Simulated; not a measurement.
The calculation used an electronic-structure code, DFT PBE, scalar-relativistic, plane waves, PAW. Settings: cutoff 420 eV, Γ-centred meshes spaced at most about 0.3 Å⁻¹, and about 0.25 Å⁻¹ or finer for metals (2π included), Gaussian smearing. No spin polarisation.

These are static total energies at zero pressure.

Compare these two cells of TaAl3N4, each relaxed at this level.

A.

```cif
data_structure
_symmetry_space_group_name_H-M 'P-3m1'
_symmetry_Int_Tables_number 164
_cell_length_a 2.8781
_cell_length_b 2.8781
_cell_length_c 10.2752
_cell_angle_alpha 90.000
_cell_angle_beta 90.000
_cell_angle_gamma 120.000
_cell_volume 73.71
loop_
_atom_site_label
_atom_site_type_symbol
_atom_site_symmetry_multiplicity
_atom_site_Wyckoff_symbol
_atom_site_fract_x
_atom_site_fract_y
_atom_site_fract_z
_atom_site_occupancy
Ta1 Ta 1 a 0.00000 0.00000 0.00000 1
Al1 Al 1 b 0.00000 0.00000 0.50000 1
Al2 Al 2 c 0.00000 0.00000 0.26207 1
N1 N 2 d 0.33333 0.66667 0.14830 1
N2 N 2 d 0.33333 0.66667 0.61872 1
```

B.

```cif
data_structure
_symmetry_space_group_name_H-M 'P4/mmm'
_symmetry_Int_Tables_number 123
_cell_length_a 2.9598
_cell_length_b 2.9598
_cell_length_c 8.4895
_cell_angle_alpha 90.000
_cell_angle_beta 90.000
_cell_angle_gamma 90.000
_cell_volume 74.37
loop_
_atom_site_label
_atom_site_type_symbol
_atom_site_symmetry_multiplicity
_atom_site_Wyckoff_symbol
_atom_site_fract_x
_atom_site_fract_y
_atom_site_fract_z
_atom_site_occupancy
Ta1 Ta 1 d 0.50000 0.50000 0.50000 1
Al1 Al 2 g 0.00000 0.00000 0.23719 1
Al2 Al 1 c 0.50000 0.50000 0.00000 1
N1 N 1 a 0.00000 0.00000 0.00000 1
N2 N 2 h 0.50000 0.50000 0.23435 1
N3 N 1 b 0.00000 0.00000 0.50000 1
```

Task: Which would you expect to be lower, and how large is the difference?

Result: A is lower, by 35 meV/atom. A has space group P-3m1 (No. 164), 9.2 Å³/atom and no gap on its mesh; B has Ta and Al ordered on rock salt sites, space group P4/mmm (No. 123), 9.3 Å³/atom and no gap. In A, Ta has 6 N at 2.25 Å, 2 Al at 2.69 Å and 6 Ta at 2.88 Å; around Al on a site of symmetry -3m lie 6 N at 2.06 Å; N on its first site is surrounded by 3 Al at 2.03 Å and 3 Ta at 2.25 Å; 2 more sites not described. In B, Ta is surrounded by 4 N at 2.09 Å, 2 N at 2.26 Å, 4 Ta at 2.96 Å and 8 Al at 3.06 Å; Al on a site of symmetry 4mm has 5 N at 2.01–2.09 Å, 1 N at 2.23 Å, 8 Al at 2.90–2.96 Å and 4 Ta at 3.06 Å; around N on a site of symmetry 4/mmm lie 6 Al at 2.01–2.09 Å; 3 more sites not described. Both come from invented guesses.

Spin–orbit coupling, which can matter for Ta, is left out. Cells relaxed within their symmetry can be saddle points.
